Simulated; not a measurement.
# Eigenvalues along a path: AlAs (begun as wurtzite type, now distorted wurtzite)

```yaml
crystal:
  lattice:
    - [2.58028, 0.00000, 0.00000]
    - [-1.29014, 2.23459, 0.00000]
    - [0.00000, 0.00000, 8.96528]
  atoms:
    - { symbol: Al, position: [0.33333, 0.66667, 0.05625] }
    - { symbol: Al, position: [0.66667, 0.33333, 0.55625] }
    - { symbol: As, position: [0.33333, 0.66667, 0.31975] }
    - { symbol: As, position: [0.66667, 0.33333, 0.81975] }
```

The cell comes from a relaxation on PAW files under the same functional, begun from a prototype that needn't be the stable phase.

Computed with an electronic-structure code; functional PBE, scalar-relativistic. Settings: a Γ-centred 10×10×5 k mesh, Fermi–Dirac smearing of 0.05 eV, no spin polarisation. Methods: LAPW: all electrons, basis error target 1 meV/atom.

This run: volume at 0.55 of the series' base cell.

Path points, in fractions of the reciprocal vectors: Γ (0.000, 0.000, 0.000), M (0.500, 0.000, 0.000), K (0.333, 0.333, 0.000), A (0.000, 0.000, 0.500), L (0.500, 0.000, 0.500), H (0.333, 0.333, 0.500). Levels in eV from the Fermi level; bands 27 to 39, counted from the lowest band of the run. The gap is zero, the pressure 57.9 GPa.

```
# k(1/Å) point b27 b28 b29 b30 b31 b32 b33 b34 b35 b36 b37 b38 b39
0.000 Γ -17.71 -17.27 -12.21 -8.70 -7.93 -0.53 1.26 8.58 8.58 8.65 8.65 11.33 11.86
0.351 - -17.24 -16.80 -11.75 -8.25 -7.48 -0.15 1.62 4.74 5.06 6.98 7.26 9.33 10.50
0.703 - -15.85 -15.41 -10.37 -6.95 -6.14 -1.00 -0.45 0.96 2.95 4.35 4.91 5.20 7.05
1.054 - -13.54 -13.12 -8.15 -5.86 -5.42 -4.99 -3.95 -0.65 2.13 2.79 3.54 3.81 4.81
1.406 M -10.97 -10.75 -9.12 -8.86 -5.54 -5.10 -1.97 -1.35 -0.39 0.07 3.07 3.33 5.57
1.609 - -10.83 -10.62 -8.96 -8.69 -5.40 -4.96 -1.86 -1.23 -0.28 0.19 1.09 1.50 5.84
1.812 - -10.42 -10.22 -8.47 -8.20 -4.99 -4.56 -1.93 -1.62 -1.35 -0.73 0.00 0.59 3.59
2.015 - -9.78 -9.61 -7.66 -7.40 -4.59 -4.35 -4.18 -3.88 -1.56 -0.15 0.24 1.07 2.24
2.218 K -9.20 -9.20 -6.58 -6.52 -6.52 -6.04 -3.61 -3.61 -2.25 0.41 0.81 0.81 2.54
2.623 - -12.18 -11.77 -6.86 -5.09 -4.93 -3.91 -3.50 -3.10 -2.60 -0.07 1.04 2.90 4.09
3.029 - -15.23 -14.80 -9.77 -6.39 -5.56 -1.06 -0.76 0.81 0.92 1.53 3.52 4.55 4.92
3.435 - -17.09 -16.65 -11.59 -8.11 -7.33 -0.02 1.72 4.46 4.51 5.73 6.00 9.25 9.58
3.841 Γ -17.71 -17.27 -12.21 -8.70 -7.93 -0.53 1.26 8.58 8.58 8.65 8.65 11.33 11.86
3.929 - -17.70 -17.29 -12.14 -9.21 -7.36 -1.18 1.95 8.58 8.58 8.64 8.64 10.17 12.92
4.016 - -17.65 -17.34 -11.92 -9.90 -6.46 -2.26 3.17 8.59 8.59 8.64 8.64 8.74 13.38
4.104 - -17.59 -17.42 -11.57 -10.55 -5.49 -3.37 4.50 7.31 8.60 8.60 8.63 8.63 13.44
4.191 A -17.51 -17.51 -11.11 -11.11 -4.45 -4.45 5.89 5.89 8.61 8.61 8.61 8.61 13.54
4.543 - -17.04 -17.04 -10.65 -10.65 -4.02 -4.02 4.70 4.70 6.38 6.38 7.11 7.11 10.37
4.894 - -15.65 -15.65 -9.29 -9.29 -2.81 -2.81 -0.64 -0.64 4.95 4.95 5.05 5.05 7.49
5.246 - -13.34 -13.34 -7.11 -7.11 -5.64 -5.64 -1.24 -1.24 1.15 1.15 3.67 3.67 6.31
5.597 L -10.85 -10.85 -9.04 -9.04 -4.94 -4.94 -2.91 -2.91 1.91 1.91 3.19 3.19 3.84
5.800 - -10.72 -10.72 -8.87 -8.87 -4.80 -4.80 -2.77 -2.77 1.16 1.16 2.11 2.11 4.01
6.003 - -10.31 -10.31 -8.39 -8.39 -4.41 -4.41 -2.41 -2.41 -1.62 -1.62 2.02 2.02 4.11
6.206 - -9.69 -9.69 -7.58 -7.58 -4.42 -4.42 -3.81 -3.81 -1.69 -1.69 0.97 0.97 4.02
6.409 H -9.19 -9.19 -6.58 -6.58 -6.34 -6.34 -3.37 -3.37 -1.19 -1.19 -0.14 -0.14 4.32
6.815 - -11.99 -11.99 -5.87 -5.87 -4.97 -4.97 -3.34 -3.34 -0.40 -0.40 1.55 1.55 3.34
7.221 - -15.03 -15.03 -8.69 -8.69 -2.32 -2.32 -0.77 -0.77 0.93 0.93 4.88 4.88 6.29
7.627 - -16.89 -16.89 -10.50 -10.50 -3.88 -3.88 4.31 4.31 5.73 5.73 6.57 6.57 10.04
8.032 A -17.51 -17.51 -11.11 -11.11 -4.45 -4.45 5.89 5.89 8.61 8.61 8.61 8.61 13.54
```

Cost: the run behind this (4 atoms in its input) needed 27 s (wall time) on one thread of Intel Xeon 6975P-C (Granite Rapids), with a peak memory of 0.43 GiB. Command: `dft run input.yaml --threads 1 --pin off --max-ram 3072MiB --backend cpu --events-out ev --progress --plain --runs-dir out`. The host was shared, so the time is rough. The program was a development build.
